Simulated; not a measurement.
## What a change of settings does to a run on C

The structure comes from a relaxation in the same program, started in the bcc type. Whether it is a known phase or the ground state wasn't checked. The listed cell was then made from it by scaling, straining or moving an atom.

First run: DFT, PBE, all-electron LAPW, scalar-relativistic.

Command: `dft run input.yaml --threads 1 --pin off --max-ram 2048MiB --backend cpu --events-out ev --progress --plain --runs-dir out` The run took about 14 s on 1 thread of a shared machine.

```yaml
crystal:
  lattice:
    - [-1.2077519662, 1.2077519662, 1.1840705551]
    - [1.2077519662, -1.2077519662, 1.1840705551]
    - [1.160389144, 1.160389144, -1.1840705551]
  atoms:
    - { symbol: C, position: [0.0, 0.0, 0.0] }
kpoints:
  mp_grid: { grid: [16, 16, 16] }
scf:
  occupations: { method: fermi_dirac, width: 0.03 }
hamiltonian:
  xc: pbe
  pseudopotentials: { kind: all_electron, lapw: { basis_error: 0.00025 } }
output:
  forces: true
  stress: true
  eigenvalues: true
```

Result: converged; pressure 0.90 GPa; no gap on the k mesh; 4 SCF iterations.

The input is then changed:

```diff
@@ -10,6 +10,7 @@
 scf:
   occupations: { method: fermi_dirac, width: 0.03 }
+  convergence: { dr2_threshold: 0.0001 }
 hamiltonian:
-  xc: pbe
+  xc: lda
   pseudopotentials: { kind: all_electron, lapw: { basis_error: 0.00025 } }
 output:
```

Q: What does the second run give?

A: It converged; pressure -10.76 GPa; no gap on the k mesh; 4 SCF iterations.

The results part of its log:

```
SCF 1 converged in 4 iterations: F = -1024.592380 eV  dr2 = 2.10e-9
SCF converged after 4 iterations
Free energy (F): -1024.592380 eV
Harris-Foulkes:  -1024.592380 eV  (|F-HF|=1.41e-10)
Internal energy: -1024.591126 eV  (E = F + TS)
E sigma→0 (E₀):  -1024.591753 eV
Entropy (-TS):   -0.001254 eV (-1.254 meV/atom)
Fermi energy:    11.716240 eV
--- Per-component energies (eV) ---
  E_band       = -489.409541
  E_kinetic    = 1017.300648
  E_xc         = -135.330865
  E_electrostatic = -1906.560908  (all electrons and nuclei)
  E_smearing   = -0.001254  (= −TS)
  E_closure    = 0.000000  (closes the sum)
  E_atoms      = -1018.810448  (free atoms, spherical and without spin; not in F)
  Σ components = -1024.592380   (vs F -1024.592380, Δ=0.00e0)
  Basis errors (estimates in eV, not in F): energy 5.2e-5 per atom: plane waves 5.2e-5 (2.8e-5 summed), levels above the bands 0.0e0, relativity 5.5e-10, radial functions 8.3e-7, core shells 0.0e0; eigenvalues (radial functions only) 1.2e-3; not estimated: angular momenta, meshes, grids; target (lapw.basis_error) 2.5e-4; muffin-tin radii C 1.012 Å
--- Forces (eV/Å), atoms counted from 1 ---
  atom   1  C      0.00000000     0.00000000     0.00000000
  max |Σ_I F_I| component: 4.93e-32 eV/Å
--- Stress (GPa, compression-positive) ---
      -10.442118      -6.742765       0.000000
       -6.742765     -10.442118       0.000000
        0.000000       0.000000     -11.386887
  P = ⅓ Tr σ = -10.7570 GPa (-107.570 kbar)
--- Band table (eV; the first three rows and the last of 621) ---
  k-point 0: bands = ["-253.6285", "-7.8364", "20.2930", "20.7482", "21.1388", "44.2333", "44.7634"]
  k-point 1: bands = ["-253.6284", "-7.6545", "20.2555", "20.4762", "20.7551", "43.8609", "44.1134"]
  k-point 2: bands = ["-253.6284", "-7.1094", "19.6035", "19.7562", "20.1445", "41.0832", "41.7758"]
  k-point 620: bands = ["-253.6282", "9.8009", "10.1243", "10.5036", "12.6778", "23.6933", "23.7249"]
```
